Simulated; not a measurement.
# HfSiO₄ (tetragonal HfO2 sites, P-4m2): zone-centre phonons and dielectric response

Perturbation theory with PBEsol on the PBEsol cell, ground state and force constants on a 6×6×4 mesh. These are computed values for a spin-unpolarised cell that may be hypothetical; none is a measurement.

The symmetry is P-4m2 (No. 115, tetragonal); a = 3.310 Å, c = 5.447 Å in the conventional setting, 9.95 Å³ an atom. Si is surrounded by 4 O at 1.81 Å; Hf is surrounded by 8 O at 1.94–2.58 Å; O is surrounded by 2 Si at 1.81 Å and 2 Hf at 2.58 Å; O is surrounded by 2 Hf at 1.94 Å.

```
CELL_PARAMETERS angstrom
3.31029 0.00000 0.00000
0.00000 3.31029 0.00000
0.00000 0.00000 5.44749
ATOMIC_POSITIONS crystal
Si 0.50000 0.50000 0.50000
Hf 0.00000 0.00000 0.00000
O 0.50000 0.00000 0.63612
O 0.00000 0.50000 0.81484
O 0.00000 0.50000 0.36388
O 0.50000 0.00000 0.18516
```

Optical modes without the longitudinal term (negative means imaginary):
```json
{"ω (cm⁻¹)": "-119", "degeneracy": "2", "IR intensity, summed over the level ((D/Å)²/amu)": "25.21"}
{"ω (cm⁻¹)": "153", "degeneracy": "2", "IR intensity, summed over the level ((D/Å)²/amu)": "0.06"}
{"ω (cm⁻¹)": "226", "degeneracy": "1", "IR intensity, summed over the level ((D/Å)²/amu)": "4.99"}
{"ω (cm⁻¹)": "305", "degeneracy": "1", "IR intensity, summed over the level ((D/Å)²/amu)": "44.44"}
{"ω (cm⁻¹)": "415", "degeneracy": "2", "IR intensity, summed over the level ((D/Å)²/amu)": "13.48"}
{"ω (cm⁻¹)": "438", "degeneracy": "1", "IR intensity, summed over the level ((D/Å)²/amu)": "0.00"}
{"ω (cm⁻¹)": "542", "degeneracy": "2", "IR intensity, summed over the level ((D/Å)²/amu)": "57.03"}
{"ω (cm⁻¹)": "628", "degeneracy": "1", "IR intensity, summed over the level ((D/Å)²/amu)": "0.00"}
{"ω (cm⁻¹)": "698", "degeneracy": "1", "IR intensity, summed over the level ((D/Å)²/amu)": "0.55"}
{"ω (cm⁻¹)": "768", "degeneracy": "2", "IR intensity, summed over the level ((D/Å)²/amu)": "16.36"}
```

One optical level at Γ is imaginary (119i cm⁻¹, printed negative), so this structure is unstable at this level. The program warns that the force constants, and all that is formed from them, aren't settled on this k mesh. Of the real levels 7 are infrared active, the strongest at 542 cm⁻¹.

ε∞: 4.92 along x and y, 4.82 along z. Born charges, averaged over directions: Si +4.49, Hf +4.90, O -2.52 to -2.17 e. The program notes that the ground state's band table doesn't vouch for all the bands that the response reads.

For comparison, on the r2SCAN cell the mean ε∞ is 4.27 with r2SCAN (ground state on 6×6×4; least gap 3.22 eV).

No spin-orbit coupling is included; it can move band edges with weight on the heavy atoms by tenths of an eV.

Time and hardware: 7 timed runs behind this took 5.5 to 85 s of wall time each (median 29 s), on 2 threads of AMD EPYC 7R13 (Zen 3), plus one NVIDIA H100 GPU for 2 of the runs. Among them: PBE band structure (6 atoms), 5.5 s on 2 threads; r2SCAN single point (6 atoms), 8.5 s on 2 threads; PBEsol phonon run, 24 s on one NVIDIA H100 GPU, with 2 threads; PBEsol relaxation (6 atoms), 29 s on 2 threads; r2SCAN relaxation (6 atoms), 48 s on 2 threads; PBE relaxation (6 atoms), 85 s on 2 threads. Launch command of the longest: `dft run input.yaml --threads 2 --pin off --max-ram 29491MiB --backend cpu --events-out ev --progress --plain --runs-dir out`. This isn't a like-for-like benchmark. The hosts were shared, and the program was a development build.
